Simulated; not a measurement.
Wanted: the native input for a run.

* Task: single point
* Functional: PBE
* Potentials or basis: built-in PAW
* Cutoff: 420 eV (not typed: the program's choice for these potentials)
* k mesh: 8 × 8 × 9
* Occupations: gaussian, width 0.023 eV
* Spin: no spin polarisation

Crystal: ZrB.

```
CELL_PARAMETERS angstrom
3.30629 0.00000 0.00000
0.00000 3.35484 0.00000
0.00000 0.00000 2.94334
ATOMIC_POSITIONS crystal
Zr 0.00000 0.50000 0.14302
B 0.50000 0.00000 0.76847
```

The cell was built by a generator and needn't be a form met in nature.

One way to write it, as run:

input.yaml

```yaml
crystal:
  lattice:
    - [3.30628789, 0.0, 0.0]
    - [0.0, 3.35484189, 0.0]
    - [0.0, 0.0, 2.94334259]
  atoms:
    - { symbol: Zr, position: [0.0, 0.5, 0.14302014] }
    - { symbol: B, position: [0.5, 0.0, 0.76846692] }
hamiltonian:
  xc: pbe
  pseudopotentials: { kind: paw }
kpoints:
  mp_grid: { grid: [8, 8, 9] }
scf:
  occupations: { method: gaussian, width: 0.023 }
output:
  forces: true
  stress: true
  eigenvalues: true
  write_density: true
  write_potential: true
  elf: true
  volumetric_format: npy
```

Potentials or basis: built-in PAW.

Launch:

```sh
$ dft run input.yaml --threads 2 --pin off --max-ram 5632MiB --backend cpu --events-out ev --progress --plain --runs-dir out
```

It gave:

- Pressure: -16.2 GPa
- Largest force: 0.208 eV/Å
- Band gap on the k mesh: none (metal or under the smearing width)

Caveat: so large a pressure means that the cell lies far from this level's equilibrium, or that cutoff or potentials fall short.

Wall time 6.2 s on 2 threads of Intel(R) Xeon(R) Processor @ 2.50GHz (Skylake/Cascade Lake), on a shared host, peak memory 0.39 GiB.
